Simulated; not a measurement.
Computed with DFT PBE, scalar-relativistic, plane waves, PAW. Settings: cutoff 420 eV, Γ-centred meshes spaced at most about 0.3 Å⁻¹, and about 0.25 Å⁻¹ or finer for metals (2π included), Gaussian smearing. Collinear spin in cells that started with moments and kept them past the coarse steps, no spin elsewhere.

Temperature and zero-point effects are left out. All come from trial cells, and lower structures may exist.

Problem. Order these relaxed structures of EuSiF by energy, lowest first, with the energy over the lowest of them.
1. Space group P6_3mc (No. 186), hexagonal, a = 4.342 Å, c = 8.208 Å. Around Eu lie 3 F at 2.53 Å, 3 Si at 3.13 Å and 3 Si at 3.36 Å; around Si lie 1 F at 1.89 Å, 3 Eu at 3.13 Å, 3 F at 3.35 Å and 3 Eu at 3.36 Å; F has 1 Si at 1.89 Å and 3 Eu at 2.53 Å.
2. Space group P4/mmm (No. 123), tetragonal, a = 4.312 Å, c = 4.337 Å. Eu has 4 Si at 3.05 Å; Si has 2 F at 2.17 Å and 4 Eu at 3.05 Å; around F lie 2 Si at 2.17 Å.
3. Space group P6_3/mmc (No. 194), hexagonal, a = 4.183 Å, c = 8.218 Å. Eu is surrounded by 6 F at 3.17 Å and 6 Si at 3.17 Å; Si has 3 F at 2.41 Å and 6 Eu at 3.17 Å; around F lie 3 Si at 2.41 Å and 6 Eu at 3.17 Å.
4. Space group P-6m2 (No. 187), hexagonal, a = 4.479 Å, c = 3.454 Å. Around Eu lie 6 F at 3.11 Å, 6 Si at 3.11 Å and 2 Eu at 3.45 Å; around Si lie 3 F at 2.59 Å and 6 Eu at 3.11 Å; F is surrounded by 3 Si at 2.59 Å and 6 Eu at 3.11 Å.

Solution. 1 (0 meV/atom), 4 (305 meV/atom), 3 (323 meV/atom), 2 (433 meV/atom). Forms: 1 P6_3mc, moments up to 6.6 μB; 4 P-6m2, moments up to 6.7 μB; 3 P6_3/mmc, moments up to 6.8 μB; 2 P4/mmm, moments up to 6.8 μB.

The 4f shell of Eu is treated without a Hubbard U, which places its levels poorly. The magnetic state reached may not be the lowest. Cells relaxed within their symmetry can be saddle points. Some candidate types were left out of the draw beforehand, so a known form may be missing.

Time and hardware: 4 of the runs behind this (PBE cell relaxation; inputs of 3 to 6 atoms) needed 63 s to 4.9 min of wall time each, on one thread of Intel Xeon 6975P-C (Granite Rapids). Launch command: `dft run input.yaml --threads 1 --pin off --max-ram 2560MiB --backend cpu --events-out ev --progress --plain --runs-dir out`. The hosts were shared, so the times are rough. The program was a development build.
